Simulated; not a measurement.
**CdF2 (2H monolayer): the band gap by level of theory**

All numbers come from an electronic-structure code. (Calculated; non-magnetic; the phase may be known or hypothetical.)

Structure: CdF2 as a 2H monolayer, at its r2SCAN minimum. The sheet's in-plane cell has a = 3.284 Å, b = 3.284 Å (γ = 120.0°), and its outermost atoms lie 2.47 Å apart along the normal. Cd is surrounded by 6 F at 2.26 Å; F is surrounded by 3 Cd at 2.26 Å.

```yaml
crystal:
  lattice:
    - [3.28409, 0.00000, 0.00000]
    - [-1.64205, 2.84411, 0.00000]
    - [0.00000, 0.00000, 28.58683]
  atoms:
    - { symbol: Cd, position: [0.33333, 0.66667, 0.31483] }
    - { symbol: F, position: [0.66667, 0.33333, 0.35802] }
    - { symbol: F, position: [0.66667, 0.33333, 0.27164] }
```
Periodic in the plane only; c spans the vacuum.

Relaxed lattice by functional, symmetry kept:

| functional | k mesh | a (Å) | thickness (Å) |
| --- | --- | --- | --- |
| PBE | 12×12×1 | 3.341 | 2.50 |
| r2SCAN | 12×12×1 | 3.284 | 2.47 |
| PBEsol | 12×12×1 | 3.273 | 2.48 |
| LDA | 12×12×1 | 3.219 | 2.46 |
| HSE06 | 6×6×1 | 3.315 | 2.44 |

Gaps on the r2SCAN cell, each the least over its mesh and the special points:

| level | k mesh | gap (eV) | kind | edges | least direct gap (eV) |
| --- | --- | --- | --- | --- | --- |
| LDA | 12×12×1 | 2.90 | indirect | (0.188, 0.396, 0) → Γ | 3.34 |
| PBE | 12×12×1 | 3.08 | indirect | M–K (0.60) → Γ | 3.52 |
| PBE+SOC | 12×12×1 | 3.08 | indirect | K → Γ | 3.47 |
| r2SCAN | 12×12×1 | 3.66 | indirect | (0.188, 0.396, 0) → Γ | 4.10 |
| HSE06 | 6×6×1 | 5.05 | indirect | (0.188, 0.396, 0) → Γ | 5.46 |
| HSE06+SOC | 6×6×1 | 5.04 | indirect | (0.188, 0.396, 0) → Γ | 5.41 |
| PBE0 | 6×6×1 | 5.81 | indirect | (0.188, 0.396, 0) → Γ | 6.23 |
| r2SCAN0 | 6×6×1 | 6.22 | indirect | (0.188, 0.396, 0) → Γ | 6.63 |

PBE: smearing of 0.02 eV; the others have fixed occupations.
Wave cutoffs: 420 eV, 500 eV (r2SCAN, r2SCAN0).
Points off the special ones are mesh points or PBE's searched band edges, reused at the other levels. Set aside, since their points miss a band edge that the other levels read or their mesh is too coarse: LC-ωPBE.

HSE06 gives an indirect gap of 5.05 eV, from k = (0.188, 0.396, 0) to Γ; the least direct gap is 5.46 eV at Γ. Spin-orbit coupling changes the PBE gap by 0.00 eV, to 3.08 eV. Spin-orbit coupling changes the HSE06 gap by 0.00 eV, to 5.04 eV.

r2SCAN covers 29 % of the step from PBE to HSE06. Spin-orbit coupling moves the least or the direct gap by up to 0.05 eV, so it is at the margin where a tenth of an eV counts. Among these functionals the gap stays indirect.

Only the levels marked +SOC include spin-orbit coupling.

Coordinates of k points refer to the reciprocal vectors of the primitive cell of the runs.

The meshes of the hybrids are coarse, so their gaps aren't converged to the digits shown.

Timing: 13 timed runs behind this (inputs of 3 atoms) needed 5.2 to 93 s of wall time each (median 27 s), on 2 threads of AMD EPYC 7R13 (Zen 3), plus one NVIDIA H100 GPU for 10 of the runs. For example: LDA single point, 5.2 s on 2 threads; r2SCAN relaxation, 10 s on one NVIDIA H100 GPU, with 2 threads; r2SCAN0 single point, 22 s on one NVIDIA H100 GPU, with 2 threads; PBEsol relaxation, 29 s on one NVIDIA H100 GPU, with 2 threads; HSE06 single point, 34 s on one NVIDIA H100 GPU, with 2 threads; HSE06 relaxation, 93 s on one NVIDIA H100 GPU, with 2 threads. This isn't a like-for-like benchmark. The hosts were shared with other jobs. The program was a development build.
